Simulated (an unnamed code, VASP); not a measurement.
## MnF2 with different potentials

System: MnF2, 6 atoms in the cell.

```xyz
6
Lattice="4.8730 0.0000 0.0000 0.0000 4.8730 0.0000 0.0000 0.0000 3.3100" Properties=species:S:1:pos:R:3 pbc="T T T"
Mn    0.0000    0.0000    0.0000
Mn    2.4365    2.4365    1.6550
F     1.4863    1.4863    0.0000
F     3.3867    3.3867    0.0000
F     3.9228    0.9502    1.6550
F     0.9502    3.9228    1.6550
```

All runs use r²SCAN; k-mesh 4×4×6 Γ-centred; Fermi–Dirac smearing of 0.05 eV; starting moments Mn1 5, Mn2 -5 μB. VASP pressures are printed at a fixed basis; the unnamed code's pressures include its basis correction.

The all-electron forces (unnamed-code all-electron LAPW; pressure -0.84 GPa):

| atom | Fx (eV/Å) | Fy (eV/Å) | Fz (eV/Å) | moment (μB) |
| --- | --- | --- | --- | --- |
| Mn1 | 0.000 | 0.000 | 0.000 | 4.52 |
| Mn2 | 0.000 | 0.000 | 0.000 | -4.52 |
| F3 | -0.029 | -0.029 | 0.000 | -0.03 |
| F4 | 0.029 | 0.029 | 0.000 | -0.03 |
| F5 | -0.029 | 0.029 | 0.000 | 0.03 |
| F6 | 0.029 | -0.029 | 0.000 | 0.03 |
Site moments are counted near each atom and needn't add up to the net moment.

Q: How far do the runs with frozen-core potentials lie from these?

A: 
```csv
run,pressure (GPa),Fx on F3 (eV/Å),net moment (μB),rms force difference (meV/Å)
"unnamed-code PAW soft set 1, 500 eV",-0.60,-0.030,0.00,1.8
"VASP, Mn_sv_GW/F_GW, 1000 eV",-0.86,-0.031,0.00,2.8
"VASP, Mn_pv/F, 520 eV",-0.57,-0.032,0.00,3.2
"VASP, Mn_pv/F, 680 eV",-0.83,-0.031,0.00,2.5
```

One magnetic order was tried; another may lie lower. Potentials made with PBE were used with another functional (at least in: VASP, Mn_sv_GW/F_GW, 1000 eV; VASP, Mn_pv/F, 520 eV; VASP, Mn_pv/F, 680 eV).

Launch command: `vasp_std`.
